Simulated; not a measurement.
System: AuCClO, a cell derived from the structure in space group 59 by a strain and random displacements, 8 atoms in the cell.

Theory: development build, PBE, all-electron LAPW, point nucleus.

k-mesh 2×2×2 Γ-centred; Fermi–Dirac smearing of 0.15 eV; no spin polarisation; no spin–orbit coupling.

```
Au C Cl O
1.0
    -6.31264    0.08892    0.02865
     0.03244    0.01461   -7.31477
     0.10937   -7.73575    0.01587
Au C Cl O
2 2 2 2
Direct
  0.83792 0.31869 0.71333
  0.35078 0.35490 0.22233
  0.84863 0.05256 0.72568
  0.34015 0.60486 0.22021
  0.34618 0.05253 0.21752
  0.84939 0.62694 0.72191
  0.85626 0.90315 0.71652
  0.33761 0.77636 0.21862
```

Forces on the other atoms:

| atom | Fx (eV/Å) | Fy (eV/Å) | Fz (eV/Å) |
| --- | --- | --- | --- |
| Au1 | -0.227 | -0.647 | 0.653 |
| Au2 | 0.176 | 0.090 | 0.506 |
| C3 | 0.555 | 0.279 | -6.963 |
| C4 | -0.093 | -0.011 | -8.334 |
| Cl5 | -0.213 | -0.021 | -4.797 |
| Cl6 | 0.225 | 0.175 | 5.794 |

Question: What forces (eV/Å) act on O7 and O8, and what is the pressure?

Answer: O7: (-0.552, 0.192, 0.521); O8: (0.130, -0.058, 12.620). The pressure is 3.41 GPa.

The k-mesh is modest, so these values aren't fully converged in k.
